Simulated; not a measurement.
## Quadrupolar parameters in Sb2S3

The cell is a structure deposited in the COD whose atoms were relaxed with PBE, the cell held.

Space group Pnma (No. 62); a = 11.3110, b = 3.8389, c = 11.2230 Å.

| site | Wyckoff | site symmetry | x | y | z |
| --- | --- | --- | --- | --- | --- |
| Sb1 | 4c | .m. | 0.4734 | 0.2500 | 0.3251 |
| Sb5 | 4c | .m. | 0.3491 | 0.7500 | 0.0343 |
| S9 | 4c | .m. | 0.2911 | 0.2500 | 0.1907 |
| S13 | 4c | .m. | 0.5505 | 0.7500 | 0.1244 |
| S17 | 4c | .m. | 0.3755 | 0.7500 | 0.4403 |

One atom of each set is listed.

Method: Kohn–Sham DFT, r2SCAN, plane waves and PAW, scalar-relativistic, 500 eV cutoff, Γ-centred 3×7×3 k-points, Fermi–Dirac smearing 0.02 eV.

C_Q = eQV_zz/h, which is 24.18 MHz for Q = 1 b and V_zz = 10²¹ V/m²; η = (V_xx − V_yy)/V_zz.

Sb-121: I = 5/2, Q = -543.0 mb; ³³S: I = 3/2, Q = -69.40 mb. Quadrupole moments are those of Pyykkö's year-2017 table.

(1) What field gradients does the calculation give at each kind of site?

Results:

(1) 

| site | atoms | first shell | V_zz (10²¹ V/m²) | η | C_Q (MHz) |
| --- | --- | --- | --- | --- | --- |
| Sb1 | 4 | 3 S at 2.55–2.57 Å; also 3 S at 3.09–3.14 Å | -15.79 | 0.41 | 207 |
| Sb5 | 4 | 3 S at 2.49–2.68 Å; also 4 S at 2.85–3.35 Å | -18.87 | 0.04 | 248 |
| S9 | 4 | 3 Sb at 2.55–2.68 Å | 4.85 | 0.84 | -8.13 |
| S13 | 4 | 1 Sb at 2.49 Å; also 4 Sb at 2.85–3.09 Å | 6.70 | 0.77 | -11.3 |
| S17 | 4 | 2 Sb at 2.57 Å, angle 97°; also 1 Sb at 3.14 Å | -13.29 | 0.34 | 22.3 |

At Sb1 V_zz stands upright on the plane through its three neighbours (within 12°). At S17 V_zz stands upright on the plane of its two bonds (within 2°).

The largest force is 0.3 eV/Å, so the atoms aren't at the calculated equilibrium and relaxing them would move these values. Without spin–orbit coupling (the program notes it for Sb) the gradients can shift by some per cent, and by up to a factor of two, as the program warns. With these PAW files V_zz is typically within 2 to 3 % of all-electron values, but misses above 10 % occur on Sb.

Hardware: 1 thread of Arm Neoverse V2 (aarch64; 8 cores open to the job, memory cap 3.0 GiB, no GPU), a shared host with a load of 0.2 a core. Wall time 2.5 min, CPU time 2.5 min, peak memory 2.1 GiB.
